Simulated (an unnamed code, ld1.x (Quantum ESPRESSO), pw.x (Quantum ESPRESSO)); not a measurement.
## pw.x on fcc Ta: one setting changed

Potential: PAW, ld1.x (Quantum ESPRESSO) 7.5, PBEsol; core [Xe] 4f14, reference 5d3.5 6s1.5 6p0; waves: 6s (bound): rcut 2.15, rcutus 2.85 bohr; 6s channel at 0.05 Ry: rcut 2.15, rcutus 2.85 bohr; 6p (bound, empty): rcut 3.10, rcutus 3.90 bohr; 6p channel at 0.65 Ry: rcut 3.10, rcutus 3.90 bohr; 5d (bound): rcut 2.15, rcutus 2.55 bohr; 5d channel at 1.7 Ry: rcut 2.15, rcutus 2.55 bohr; local part: all-electron potential smoothed inside 2.55 bohr (lloc = -2); core correction: Bessel-smoothed model core inside 1.80 bohr; augmentation: BESSEL, radius 1.85 bohr.

The reference run (k-mesh 14³, cutoffs 40/320 Ry, Fermi–Dirac 0.01 Ry, mixing_beta 0.4, conv_thr 1e-9, no spin) gives 1.20 GPa at 18.281 Å³/atom, where all-electron LAPW gives -0.64 GPa. This run, with its own iteration cap, changes conv_thr to 1.0, a wrong or extreme entry chosen on purpose.

```
&control
  calculation='scf', prefix='x', pseudo_dir='./', outdir='./tmp', tstress=.true., disk_io='none'
/
&system
  ibrav=0, nat=1, ntyp=1, ecutwfc=40, ecutrho=320, nbnd=9,
  occupations='smearing', smearing='fd', degauss=0.01
/
&electrons
  conv_thr=1, mixing_beta=0.4, electron_maxstep=70
/
ATOMIC_SPECIES
Ta 1.0 Ta.UPF
CELL_PARAMETERS angstrom
  0.00000000 2.09085212 2.09085212
  2.09085212 0.00000000 2.09085212
  2.09085212 2.09085212 0.00000000
ATOMIC_POSITIONS crystal
Ta 0.0000 0.0000 0.0000
K_POINTS automatic
14 14 14 0 0 0
```

```bash
pw.x < Ta.scf.in > Ta.scf.out
```

**Question.** How does the run end?

**Answer.** It converges in 1 iterations; the free energy moves by +227.3 meV/atom and the pressure by -3.52 GPa. The result is not a property of the crystal.

```
Message from routine setup:
     using ibrav=0 with symmetry is DISCOURAGED, use correct ibrav instead
     lattice parameter (alat)  =       5.5878  a.u.
     unit-cell volume          =     123.3663 (a.u.)^3
     number of electrons       =         5.00
     number of Kohn-Sham states=            9
     kinetic-energy cutoff     =      40.0000  Ry
     charge density cutoff     =     320.0000  Ry
     scf convergence threshold =      1.0E+00
     Exchange-correlation= SLA  PW   PSX  PSC
     number of k points=   104  Fermi-Dirac smearing, width (Ry)=  0.0100
     iteration #  1     ecut=    40.00 Ry     beta= 0.40
     the Fermi energy is    12.0614 ev
!    total energy              =    -626.83790394 Ry
     estimated scf accuracy    <       0.17184569 Ry
     smearing contrib. (-TS)   =      -0.00472216 Ry
     The total energy is F=E-TS. E is the sum of the following terms:
     one-electron contribution =       8.87252349 Ry
     hartree contribution      =       0.01851505 Ry
     xc contribution           =     -22.80524865 Ry
     ewald contribution        =     -14.50487879 Ry
     one-center paw contrib.   =    -598.41409288 Ry
     convergence has been achieved in   1 iterations
          total   stress  (Ry/bohr**3)                   (kbar)     P=      -23.23
     Message from routine punch:
     Nothing written, as per user request (disk_io='none')
```

The run took about 2.9 s on one core of a shared host (Neoverse-V1, 32 threads, 247 GiB, load 12).
